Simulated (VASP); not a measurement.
Crystal: LaP.

```
La P
1.0
     0.00000    3.31641    3.31641
     3.31641    0.00000    3.31641
     3.31641    3.31641    0.00000
La P
1 1
Cartesian
  0.0000 0.0000 0.0000
  1.6582 1.6582 1.6582
```

The cell was built by a generator and needn't be a form met in nature.

Base run:

| Property | Result |
| --- | --- |
| Program | VASP 6.6.1 |
| Functional | HSE06 |
| Potentials or basis | VASP PAW PBE potentials, release 64 (La, P) |
| Cutoff | 520 eV |
| k mesh | 4 × 4 × 4 |
| Occupations | gaussian, width 0.01 eV |
| Spin | no spin polarisation |

Its results: band gap on the k mesh 2.11 eV, direct; pressure -0.4 GPa.

Task: The run is repeated on the same cell with these changes: functional from HSE06 to r2SCAN. What comes out?

Result: Band gap on the k mesh 1.74 eV, direct; pressure -0.2 GPa.

HSE06 gives the wider gap, since exact exchange removes part of the self-interaction.

Caveats: the PAW data sets were made with another functional, which shifts forces and pressure a little; spin-orbit coupling is left out, which moves the levels of the heavy elements.

A k mesh can miss the band edges.

Wall times with 2 atoms in the input: r2SCAN single point, 30 s; HSE06 single point, 4.9 min. They ran on one MPI rank of Intel Xeon 6975P-C (Granite Rapids). Launch command: `mpirun -np 1 vasp_std > vasp.out`. Each time covers all that its run computed. The hosts were shared, so the times are rough.
